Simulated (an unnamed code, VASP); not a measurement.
**TiH2 in VASP and in the unnamed code**

```xyz
6
Lattice="0.0000 3.9739 3.9739 3.9739 0.0000 3.9739 3.9739 3.9739 0.0000" Properties=species:S:1:pos:R:3 pbc="T T T"
Ti    3.9739    3.9739    3.9739
Ti    5.9609    5.9609    5.9609
H     4.9674    4.9674    4.9674
H     4.9674    2.9805    2.9805
H     2.9805    2.9805    4.9674
H     2.9805    4.9674    2.9805
```

Alike in both runs: functional PBE; k mesh 6 × 6 × 6; occupations gaussian, width 0.1 eV; no spin polarisation.

The unnamed code relaxed the structure, and its values are those at the end. VASP's run is a single point on that final structure, the one shown.

|  | VASP | unnamed code |
| --- | --- | --- |
| version | VASP 6.6.1 | unnamed code |
| potentials or method | VASP PAW PBE potentials, release 64 (Ti_sv, H) | scalar-relativistic, plane waves, PAW |
| plane-wave cutoff (eV) | 520 | 420 |
| valence electrons in the cell | 28 | 28 |

|  | VASP | unnamed code | unnamed code less VASP |
| --- | --- | --- | --- |
| gap on the k mesh at the Fermi level (eV) | none | none | - |
| pressure (GPa) | 0.1 | 0.1 | +0.02 |

A gap of «none» marks a metal or a gap that the smearing closes.

Time and hardware:

- unnamed code: 26 s of wall time on 1 thread of an Arm Neoverse V2, started by `dft run input.yaml --threads 1 --pin off --max-ram 2560MiB --backend cpu --events-out ev --progress --plain --runs-dir out`.

Each run was timed once on a shared host, so it is rough. The unnamed code's time covers its whole relaxation, of 14 steps. The unnamed code was a development build. These times show the scale of the cost.
